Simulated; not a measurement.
## Structures of AlSe3: which is lowest?

Plane-wave DFT with scalar-relativistic PAW potentials, cutoff 420 eV, Γ-centred meshes chosen by cell and gap, Gaussian smearing with energies taken to zero width. Every cell was relaxed (cell and atoms) in a run of its own, within the symmetry of its start. Functional: PBE.

Relaxed structures (starts from databases or built by putting these elements on another compound's sites):
A. P4/mmm, 4 atoms in the computed cell, a = 4.819 Å, c = 3.415 Å; sites (symmetry × multiplicity) Al 4/mmm × 1, Se 4/mmm × 1 + mmm. × 2; start: built
B. I4/mmm, 4 atoms in the computed cell, a = 3.700 Å, c = 14.835 Å; sites (symmetry × multiplicity) Al 4/mmm × 2, Se -4m2 × 4 + 4/mmm × 2; start: built
C. Pm-3m, 4 atoms in the computed cell, a = 4.931 Å; sites (symmetry × multiplicity) Al m-3m × 1, Se 4/mm.m × 3; start: built

Question: Rank them by energy. Could pressure change the order?

Answer:
```tsv
structure	group	E − E(lowest) (meV/atom)	V (Å³/atom)	gap on mesh (eV)
B	I4/mmm	0.0	25.39	0.00
C	Pm-3m	197	29.97	0.00
A	P4/mmm	286	19.82	0.00
```

B is lowest, 197 meV/atom under C. A is denser by 5.57 Å³/atom, so pressure favours it: ΔE/ΔV, with ΔE in eV and 1 eV/Å³ = 160.2 GPa, gives about 8 GPa for equal enthalpy if both cells were rigid, a rough figure since the two compress differently. Without a dispersion term the weakly bound lowest cell is too large, so ΔV and this pressure are artefacts in part: a slight pressure closes the gap between layers first. Other structures may lie lower than all of these, and vibrations aren't counted.

Spin polarisation was left out, and a magnetic state may lie lower.

Timing: 3 timed runs behind this (PBE cell relaxation; inputs of 4 atoms) took 50 s to 5.4 min of wall time each, on one thread of Arm Neoverse V1. Launch command: `dft run input.yaml --threads 1 --pin off --max-ram 2560MiB --backend cpu --events-out ev --progress --plain --runs-dir out`. The hosts were shared, so the times are rough. The program was a development build.
